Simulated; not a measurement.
**CuI: stable or not**

The structure comes from a generated guess, relaxed at this level; another structure or a mixture of phases may lie lower.

Method: DFT PBE, scalar-relativistic, plane waves, PAW. Settings of the last relaxation (12-atom cell): 420 eV, 4×4×4 k points, Gaussian smearing of 0.02 eV, no spin polarisation.

```xyz
12
Lattice="7.5146 0.0000 0.0000 0.0000 7.5146 0.0000 0.0000 0.0000 7.5146" Properties=species:S:1:pos:R:3 pbc="T T T"
Cu    5.6359    3.7573    0.0000
Cu    3.7573    0.0000    5.6359
Cu    0.0000    5.6359    3.7573
Cu    0.0000    1.8786    3.7573
Cu    1.8786    3.7573    0.0000
Cu    3.7573    0.0000    1.8786
I     3.7573    5.6359    0.0000
I     5.6359    0.0000    3.7573
I     0.0000    3.7573    5.6359
I     1.8786    0.0000    3.7573
I     0.0000    3.7573    1.8786
I     3.7573    1.8786    0.0000
```

Formation energies are uncorrected and refer to the elements' standard structures at the same level.

Question: These tests were run: energy against the elements; random kick, then relaxation without symmetry; phonons at Γ; elastic tensor. What do they show?

Answer:

| test | result |
| --- | --- |
| energy against the elements | −0.062 eV/atom |
| random kick, then relaxation without symmetry | returns |
| phonons at Γ | lowest optical mode 34 cm⁻¹ |
| elastic tensor | least eigenvalue 5 GPa |

It fails none of these tests. Other phases of the system weren't compared here, so this isn't yet thermodynamic stability. Phonons away from Γ weren't computed.

These runs have no spin–orbit coupling, which can matter for I. No Hubbard U is applied to the 3d shell of Cu. The reference form of I is held partly by dispersion forces, which this level lacks. The kick test ran on a coarse mesh. The run for the phonons used a 4×4×4 k mesh. The run for the elastic tensor used a 4×4×4 k mesh.

Wall times, where recorded: PBE single point (12 atoms), 4.2 s; PBE cell relaxation (12 atoms), 28 s; PBE elastic-constant run (12 atoms), 8.3 min; PBE phonon run, 14 min. They ran on 4 threads of Arm Neoverse V2. Launch command: `dft run input.yaml --threads 4 --pin off --max-ram 8192MiB --backend cpu --events-out ev --progress --plain --runs-dir out`. The times give a sense of scale, and aren't a controlled comparison. The hosts were shared, and the program was a development build.
